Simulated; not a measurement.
The calculation used an electronic-structure code, DFT PBE, scalar-relativistic, plane waves, PAW. Settings: cutoff 420 eV, Γ-centred meshes spaced at most about 0.3 Å⁻¹, and about 0.25 Å⁻¹ or finer for metals (2π included), Gaussian smearing. No spin polarisation.

Temperature and zero-point effects are left out.

Task: Which of these relaxed structures of BiSb₃O is the lowest in energy?
A.

Space group Pm-3m (No. 221). a = 4.921 Å, b = 4.921 Å, c = 4.921 Å, α = 90.00°, β = 90.00°, γ = 90.00°
```csv
atom,site,symmetry,x,y,z
Sb,3c,4/mm.m,0.5000,0.5000,0.0000
Bi,1a,m-3m,0.0000,0.0000,0.0000
O,1b,m-3m,0.5000,0.5000,0.5000
```

B.

Space group P6/mmm (No. 191). a = 6.496 Å, b = 6.496 Å, c = 4.218 Å, α = 90.00°, β = 90.00°, γ = 120.00°
| atom | site | symmetry | x | y | z |
| --- | --- | --- | --- | --- | --- |
| Sb | 3g | mmm | 0.5000 | 0.0000 | 0.5000 |
| Bi | 1b | 6/mmm | 0.0000 | 0.0000 | 0.5000 |
| O | 1a | 6/mmm | 0.0000 | 0.0000 | 0.0000 |

C.

Space group I-4m2 (No. 119). a = 6.321 Å, b = 6.321 Å, c = 7.114 Å, α = 90.00°, β = 90.00°, γ = 90.00°
```tsv
atom	site	symmetry	x	y	z
Sb	4f	2mm.	0.0000	0.5000	0.0246
Sb	2b	-4m2	0.0000	0.0000	0.5000
Bi	2a	-4m2	0.0000	0.0000	0.0000
O	2d	-4m2	0.5000	0.0000	0.2500
```

D.

Space group R3m:H (No. 160). a = 6.954 Å, b = 6.954 Å, c = 9.085 Å, α = 90.00°, β = 90.00°, γ = 120.00°
```csv
atom,site,symmetry,x,y,z
Sb,9b,.m,0.4865,0.5135,0.0587
Bi,3a,3m,0.3333,0.6667,0.6485
O,3a,3m,0.3333,0.6667,0.2073
```

Result: C. The next of these, D, lies 96 meV/atom higher. Forms: C I-4m2; D R3m; A antiperovskite type, Pm-3m; B P6/mmm. Counting Bi or Sb atoms around O (for each partner element, those within 1.25 times its shortest distance or 1.15 times the sum of covalent radii, where it is the nearest in units of that sum or under 1.3; a plus sign parts groups by distance over the sum of covalent radii; the shortest distance is added where it exceeds 1.18 times the sum of covalent radii): C has O 2; D has O 3+3; A has O 6 from 2.5 Å; B has O 2. All come from invented guesses.

The k mesh leaves some 4 meV/atom of noise in the energy of each metallic cell. These runs have no spin–orbit coupling, which can matter for Bi and Sb. Cells relaxed within their symmetry can be saddle points. Some types were kept out of the candidates beforehand, so the set may lack a known form.
